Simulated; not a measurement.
A plane-wave DFT run (scalar-relativistic PAW potentials unless the input names others): input and command.

```yaml
crystal:
  lattice:
    - [2.8210967227, 0.0, 0.0]
    - [-1.4105483613, 2.4431414284, 0.0]
    - [0.0, 0.0, 9.2580188058]
  atoms:
    - { symbol: "Y", position: [0.3333333333, 0.6666666667, 0.25] }
    - { symbol: "Y", position: [0.6666666667, 0.3333333333, 0.75] }
    - { symbol: C, position: [0.3333333333, 0.6666666667, 0.5223921016] }
    - { symbol: C, position: [0.6666666667, 0.3333333333, 0.0223921016] }
    - { symbol: C, position: [0.3333333333, 0.6666666667, 0.9776078984] }
    - { symbol: C, position: [0.6666666667, 0.3333333333, 0.4776078984] }
basis:
  ecutwfc: 420
kpoints:
  mp_grid: { grid: [18, 18, 4] }
hamiltonian:
  xc: pbe
scf:
  occupations: { method: gaussian, width: 0.1 }
  max_iter: 50
output:
  forces: true
  eigenvalues: true
  stress: true
magnetization:
  spin_polarized: true
  initial_magnetization: 7
```

```bash
dft run input.yaml --threads 1 --pin off --max-ram 2560MiB --backend cpu --events-out ev --progress --plain --runs-dir out
```

Abridged log:
```
Warning: where an SCF of this run starts from atoms to list the orders of its open shells, Y (sites 0, 1, from 0) starts with 1.00 μB on its 4d shell, in the place of the 1.17 μB that the deck gives it: its open shells can hold no more by Hund's first rule. To start from spheres of the given moment, type scf.initial_density.shell_occupations: []
Pseudopotentials: kind: paw
Pseudopotential: Y, paw, valence charge 11, recommended cutoff 420 eV (normal)
Pseudopotential: C, paw, valence charge 4, recommended cutoff 420 eV (normal)
Functional definition: PBE
Crystal: 6 atoms, lattice volume = 63.809 Å³
Basis set: ecut = 420 eV, 1267 PW (Γ), exchange–correlation on 40×40×128 points (8 copies of the dense FFT grid, shifted against one another)
Bands: 29, of which v1, the nominal top of the filled ones, is band 19 counted from 1 (18 counted from 0)
Symmetry: 24 space group operations
Space group: P63/mmc (ITA 194), of the structure as read, at distance tolerance 4.0e-5 Å
Magnetic group: BNS 194.263 (UNI 1493), of the structure as read, at distance tolerance 4.0e-5 Å
k-points: 111 of 1296
Initial density: superposition of atomic densities (chi_scale 0.1, normalization cell, long waves kept (reshape's long-wave potential 0.02 eV rms))
Starting moments: Σ|m| = 7 μB on 6 of 6 sites
Initial wavefunctions: pseudopotential atomic-orbital guess
Functional: x = pbe(κ = 0.804, μ = 0.21951497), c = pbe(β = 0.06672455)
SCF iter   1: F=—  HF=-8682.174338 eV  |F-HF|=—  |Δ(HF+E_count)|=         —  Δρ=9.83e-2 (↑9.83e-2 ↓2.26e-2) dr2=3.53e1  dr2_m=9.75e-1  M=7.000 μB ∫|m|=7.000 μB  β_m=0.30  ethr=3.10e-3  ⟨swp⟩=5.9  Hψ=29015  notcnv=0
Mixer restart at iter 1: flushing history
SCF iter   2: F=—  HF=-8692.189987 eV  |F-HF|=—  |Δ(HF+E_count)|=         —  Δρ=7.51e-2 (↑7.51e-2 ↓5.87e-2) dr2=1.23e1  dr2_m=1.91e0  M=1.160 μB ∫|m|=1.173 μB  β_m=0.30  ethr=3.10e-3  ⟨swp⟩=2.3  Hψ=11651  notcnv=0  defer=558
Mixer restart at iter 2: flushing history
SCF iter   3: F=—  HF=-8690.172741 eV  |F-HF|=—  |Δ(HF+E_count)|=    2.02e0  Δρ=5.29e-2 (↑4.13e-2 ↓5.29e-2) dr2=8.40e-1  dr2_m=1.09e0  M=0.722 μB ∫|m|=0.733 μB  β_m=0.32  ethr=3.10e-3  ⟨swp⟩=3.5  Hψ=15499  notcnv=0  defer=735
SCF iter   4: F=—  HF=-8693.194236 eV  |F-HF|=—  |Δ(HF+E_count)|=    3.02e0  Δρ=3.64e-2 (↑2.83e-2 ↓3.64e-2) dr2=3.60e-1  dr2_m=5.25e-1  M=0.605 μB ∫|m|=0.612 μB  β_m=0.65  ethr=2.21e-3  ⟨swp⟩=2.0  Hψ=9136  notcnv=0  defer=691
SCF iter   5: F=—  HF=-8696.568868 eV  |F-HF|=—  |Δ(HF+E_count)|=    3.37e0  Δρ=4.60e-3 (↑4.60e-3 ↓4.01e-3) dr2=1.23e-2  dr2_m=9.60e-3  M=0.218 μB ∫|m|=0.228 μB  β_m=0.81  ethr=9.48e-4  ⟨swp⟩=2.6  Hψ=11944  notcnv=0  defer=717
SCF iter   6: F=—  HF=-8696.624941 eV  |F-HF|=—  |Δ(HF+E_count)|=   5.61e-2  Δρ=1.13e-3 (↑1.11e-3 ↓1.13e-3) dr2=4.15e-5  dr2_m=7.17e-4  M=0.096 μB ∫|m|=0.103 μB  β_m=0.90  ethr=3.23e-5  ⟨swp⟩=2.1  Hψ=11561  notcnv=0  defer=680
SCF iter   7: F=—  HF=-8696.628082 eV  |F-HF|=—  |Δ(HF+E_count)|=   3.14e-3  Δρ=5.51e-4 (↑5.33e-4 ↓5.51e-4) dr2=3.93e-5  dr2_m=1.67e-4  M=0.045 μB ∫|m|=0.049 μB  β_m=0.95  ethr=1.09e-7  ⟨swp⟩=3.0  Hψ=12070  notcnv=0  defer=674
SCF iter   8: F=—  HF=-8696.628887 eV  |F-HF|=—  |Δ(HF+E_count)|=   8.05e-4  Δρ=9.66e-5 (↑7.25e-5 ↓9.66e-5) dr2=1.66e-5  dr2_m=2.42e-6  M=0.005 μB ∫|m|=0.006 μB  β_m=0.93  ethr=1.03e-7  ⟨swp⟩=2.8  Hψ=11324  notcnv=0  defer=681
SCF iter   9: F=—  HF=-8696.628917 eV  |F-HF|=—  |Δ(HF+E_count)|=   3.03e-5  Δρ=2.40e-5 (↑2.40e-5 ↓1.93e-5) dr2=4.60e-7  dr2_m=1.95e-7  M= 0.000 μB ∫|m|=0.001 μB  β_m=0.92  ethr=4.38e-8  ⟨swp⟩=2.0  Hψ=10644  notcnv=0  defer=681
SCF iter  10: F=—  HF=-8696.628918 eV  |F-HF|=—  |Δ(HF+E_count)|=   5.17e-7  Δρ=5.79e-6 (↑4.92e-6 ↓5.79e-6) dr2=5.53e-8  dr2_m=1.22e-8  M=0.000 μB ∫|m|=0.000 μB  β_m=0.96  ethr=1.21e-9  ⟨swp⟩=2.1  Hψ=10632  notcnv=0  defer=681
SCF iter  11: F=—  HF=-8696.628918 eV  |F-HF|=—  |Δ(HF+E_count)|=   7.25e-8  Δρ=2.35e-6 (↑2.35e-6 ↓1.77e-6) dr2=1.51e-8  dr2_m=9.17e-10  M=0.000 μB ∫|m|=0.000 μB  β_m=0.84  ethr=1.45e-10  ⟨swp⟩=2.1  Hψ=10377  notcnv=0  defer=681
SCF iter  12: F=—  HF=-8696.628918 eV  |F-HF|=—  |Δ(HF+E_count)|=   1.33e-9  Δρ=7.84e-7 (↑7.84e-7 ↓6.04e-7) dr2=1.24e-9  dr2_m=1.45e-10  M=0.000 μB ∫|m|=0.000 μB  β_m=0.92  ethr=3.97e-11  ⟨swp⟩=2.0  Hψ=7874  notcnv=0  defer=681
SCF iter  13: F=-8696.628918 eV  HF=-8696.628918 eV  |F-HF|=1.80e-10  |Δ(HF+E_count)|=  3.18e-10  Δρ=2.59e-7 (↑2.59e-7 ↓1.50e-7) dr2=2.23e-10  dr2_m=7.51e-12  M=0.000 μB ∫|m|=0.000 μB  ethr=3.27e-12  ⟨swp⟩=7.5  Hψ=27251  notcnv=0
SCF 1 converged in 13 iterations: F = -8696.628918 eV  dr2 = 2.23e-10
WARN: the starting moments were not kept: the SCF closed with an absolute magnetisation of 6.1e-6 μB, where they sum to 7 μB in size (6 sites). That is at most 0.1 of that sum. Measured as dr2_m measures the in/out step, that magnetisation stands 3.6e-12 eV from none, at or under the dr2_threshold of 1.0e-7 eV: it is no larger than a step whose dr2_m would equal this threshold. The system may hold no moment; this SCF shows only that its start led to no more than that. To try another start: raise the starting moments (crystal.atoms[].spin, magnetization.per_species, magnetization.initial_magnet ...
SCF converged after 13 iterations
Magnetization: 0.0000 μB (19.0000 up, 19.0000 down)
Absolute magnetization: 0.0000 μB (∫|ρ↑−ρ↓|, with the PAW one-centre terms)
Spin contamination: 0.0000 ħ² per cell (⟨S²⟩ above its minimum at these occupations)
Per-site moments (μB) at R_I (Å): [(4.50799092e-7, 1.04024711), (4.50799092e-7, 1.04024711), (3.31722660e-7, 0.69329042), (3.31722660e-7, 0.69329042), (3.31722660e-7, 0.69329042), (3.31722660e-7, 0.69329042)]
Free energy (F): -8696.628918 eV
Harris-Foulkes:  -8696.628918 eV  (|F-HF|=1.80e-10)
Internal energy: -8696.619570 eV  (E = F + TS)
E sigma→0 (E₀):  -8696.624244 eV
Entropy (-TS):   -0.009348 eV (-1.558 meV/atom)
Fermi energy:    15.470994 eV
--- Forces (eV/Å), atoms counted from 1 ---
  atom   1  Y      0.00000000     0.00000000     0.00000000
  atom   2  Y      0.00000000     0.00000000     0.00000000
  atom   3  C      0.00000000     0.00000000    -0.00006905
  atom   4  C      0.00000000     0.00000000    -0.00006905
  atom   5  C      0.00000000     0.00000000     0.00006905
  atom   6  C      0.00000000     0.00000000     0.00006905
--- Stress (GPa, compression-positive) ---
       -0.014417       0.000000       0.000000
        0.000000      -0.014417       0.000000
        0.000000       0.000000       0.005853
  P = ⅓ Tr σ = -0.0077 GPa (-0.077 kbar)
```

Apart from outputs, empty bands and the relaxation, which only the reference makes, the input differs from a reference run on usual settings in magnetization: not typed → {"spin_polarized": true, "initial_magnetization": 7}; scf.max_iter: not typed → 50. The reference, at the same geometry, ended its own course with pressure -0.01 GPa, largest force 0.000 eV/Å, no gap on the mesh. This run converged in 13 SCF iterations with an energy at zero smearing within 0.01 meV/atom of the reference's, pressure -0.01 GPa, largest force 0.000 eV/Å, no gap on the mesh.

It took 36 s on 1 thread of Arm Neoverse V2, with other jobs on the host, peak memory 0.53 GiB.